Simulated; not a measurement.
ThP in the zincblende structure

The computed numbers are results of PBE, scalar-relativistic (no spin polarisation) in a plane-wave PAW code at 420 eV, Γ-centred 7×7×7 mesh, 0.05 eV Gaussian smearing; PAW files: the program's generated set soft_2.

```cif
data_structure
_symmetry_space_group_name_H-M 'P 1'
_symmetry_Int_Tables_number 1
_cell_length_a 4.5523
_cell_length_b 4.5523
_cell_length_c 9.1045
_cell_angle_alpha 60.000
_cell_angle_beta 60.000
_cell_angle_gamma 60.000
_cell_volume 133.41
loop_
_atom_site_label
_atom_site_type_symbol
_atom_site_fract_x
_atom_site_fract_y
_atom_site_fract_z
_atom_site_occupancy
Th1 Th 0.00000 0.00000 0.00000 1
P1 P 0.25000 0.25000 0.12500 1
Th2 Th 0.00000 0.00000 0.50000 1
P2 P 0.25000 0.25000 0.62500 1
```

The start was a prototype's sites filled with these elements. The Crystallography Open Database lists the compound in space group Fm-3m (rock salt), so this is a trial structure.

The cell above (space group F-43m at a tolerance of 0.05 Å) comes from a relaxation within its symmetry on a finer mesh. All atoms were then moved at random (spread 0.15 Å) and the cell was relaxed without symmetry at fixed volume.

Does the structure survive?

Nothing lower is found: the energy ends within 0.1 meV/atom of the undisturbed cell, though at a tolerance of 0.05 Å the end reads as C2, so the landscape is flat or the relaxation stopped short. The test covers only distortions that fit this cell.

Spin–orbit coupling, which matters for such heavy elements, is left out. The k-mesh is coarse, so small energy differences aren't converged.

Wall time of the runs with 4 atoms in the input, where recorded: PBE single point, 5.4 s; PBE fixed-volume relaxation, 2.4 min. They ran on 2 threads (processor not recorded). The times give a sense of scale, and aren't a controlled comparison. The program was a development build.
